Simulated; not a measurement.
TlF (zincblende type), DFT, LDA, all-electron LAPW, scalar-relativistic, on 1 thread of AMD EPYC 7R43 64-Core Processor (Zen 3) (shared host).

Command: `dft run input.yaml --threads 1 --pin off --max-ram 2048MiB --backend cpu --events-out ev --progress --plain --runs-dir out`

```yaml
crystal:
  lattice:
    - [0.0, 2.2441287878, 2.2441287878]
    - [2.2441287878, 0.0, 2.2441287878]
    - [2.2441287878, 2.2441287878, 0.0]
  atoms:
    - { symbol: Tl, position: [0.0, 0.0, 0.0] }
    - { symbol: F, position: [0.25, 0.25, 0.25] }
kpoints:
  mp_grid: { grid: [14, 14, 14] }
  band_path:
    path:
      - [0.0, 0.0, 0.0]
      - [-0.5, -0.5, 0.0]
      - [-0.375, -0.375, 0.25]
      - [-0.375, 0.0, 0.375]
      - [0.0, 0.0, 0.0]
      - [0.0, 0.0, 0.5]
      - [-0.5, -0.25, 0.25]
      - [-0.5, -0.5, 0.0]
    npoints: 8
scf:
  occupations: { method: fermi_dirac, width: 0.08 }
hamiltonian:
  xc: lda
  pseudopotentials: { kind: all_electron, lapw: { basis_error: 0.001 } }
output:
  forces: true
  stress: true
  eigenvalues: true
  populations: true
  dos: { projected: true, de: 0.2, e_range: [-14, 8] }
```

(1) How large is the problem that the program sets up?

(2) About how long does it take, and how much memory?

## Answers

(1) 104 irreducible k-points, 537 plane waves at Γ, 36 bands.

(2) 100 s of wall time for 10 SCF iterations, with a peak of 0.54 GiB. Times on shared machines scatter by tens of per cent.
